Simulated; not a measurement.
**Two runs on Sb**

The cell was built from the diamond type and relaxed in the same program, and has space group Fd-3m; it needn't be a known or the stable phase.

First run: DFT, PBE, all-electron LAPW, scalar-relativistic.

Command: `dft run input.yaml --threads 1 --pin off --max-ram 2048MiB --backend cpu --events-out ev --progress --plain --runs-dir out` The run took 13 s on 1 thread of Arm Neoverse V2 (shared host).

```yaml
crystal:
  lattice:
    - [0.0, 3.4945307669, 3.4945307669]
    - [3.4945307669, 0.0, 3.4945307669]
    - [3.4945307669, 3.4945307669, 0.0]
  atoms:
    - { symbol: Sb, position: [0.0, 0.0, 0.0] }
    - { symbol: Sb, position: [0.25, 0.25, 0.25] }
kpoints:
  mp_grid: { grid: [10, 10, 10] }
scf:
  occupations: { method: fermi_dirac, width: 0.05 }
hamiltonian:
  xc: pbe
  pseudopotentials:
    kind: all_electron
    lapw: { basis_error: 0.001 }
    dirac_shells: { Sb: ["3p", "3d"] }
output:
  forces: true
  stress: true
  eigenvalues: true
```

Result: converged; pressure 0.03 GPa; no gap on the k mesh; 7 SCF iterations.

Spin–orbit coupling is left out, though it moves levels of the heavy atoms by tenths of an eV or more.

The input is then changed:

```diff
@@ -8,5 +8,5 @@
     - { symbol: Sb, position: [0.25, 0.25, 0.25] }
 kpoints:
-  mp_grid: { grid: [10, 10, 10] }
+  mp_grid: { grid: [7, 7, 7] }
 scf:
   occupations: { method: fermi_dirac, width: 0.05 }
```

(1) Predict the outcome of the changed run.

## Answers

(1) It converged; energy at zero smearing +9.0 meV/atom from the first run; pressure 0.21 GPa; no gap on the k mesh; 7 SCF iterations.
